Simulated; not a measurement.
**¹⁷O nuclear quadrupole resonance in SiO2 at a changed volume**

Cell: an entry of the Crystallography Open Database (COD), relaxed with PBE at fixed cell and then changed (volume scaled by 1.02, ions relaxed).

```yaml
crystal:
  lattice:
    - [4.80662, 0.00000, 0.00000]
    - [-2.40331, 4.16266, 0.00000]
    - [0.00000, 0.00000, 5.33973]
  atoms:
    - { symbol: Si, position: [0.45764, 0.00000, 0.83333] }
    - { symbol: Si, position: [0.00000, 0.45764, 0.16667] }
    - { symbol: Si, position: [0.54236, 0.54236, 0.50000] }
    - { symbol: O, position: [0.40511, 0.28749, 0.73058] }
    - { symbol: O, position: [0.28749, 0.40511, 0.26942] }
    - { symbol: O, position: [0.71251, 0.11762, 0.06391] }
    - { symbol: O, position: [0.59489, 0.88238, 0.60275] }
    - { symbol: O, position: [0.88238, 0.59489, 0.39725] }
    - { symbol: O, position: [0.11762, 0.71251, 0.93609] }
```

Atoms are numbered from 1 in the order listed; like atoms form one site, named after its first atom.

Computed with an electronic-structure code: DFT, PBE, plane waves and PAW, scalar-relativistic, 420 eV cutoff, Γ-centred 7×7×6 k-points, Fermi–Dirac smearing 0.02 eV.

¹⁷O: I = 5/2, Q = -25.58 mb (year-2017 value). Static lattice, zero field.

Question: At which frequencies do the ¹⁷O NQR lines lie?

Answer: For I = 5/2 and η = 0 the lines are 3|C_Q|/20 and twice that; η pulls their ratio below 2.

```
site             atoms  V_zz (10²¹ V/m²)  C_Q (MHz)     η  line frequencies (MHz)
   O  4, 5, 6, 7, 8, 9              8.89      -5.50  0.32             0.910, 1.62
```

At O V_zz runs parallel to the line that joins its two neighbours (within 1°).

At this changed cell the PBE pressure is 5 GPa.

The run behind this (9 atoms in its input) took 8.2 s of wall time on 4 threads of Intel Xeon Platinum 8488C (Sapphire Rapids), with a peak memory of 0.54 GiB. Command: `dft run input.yaml --threads 4 --pin off --max-ram 8192MiB --backend cpu --events-out ev --progress --plain --runs-dir out`. The host was shared, so the time is rough. The program was a development build.
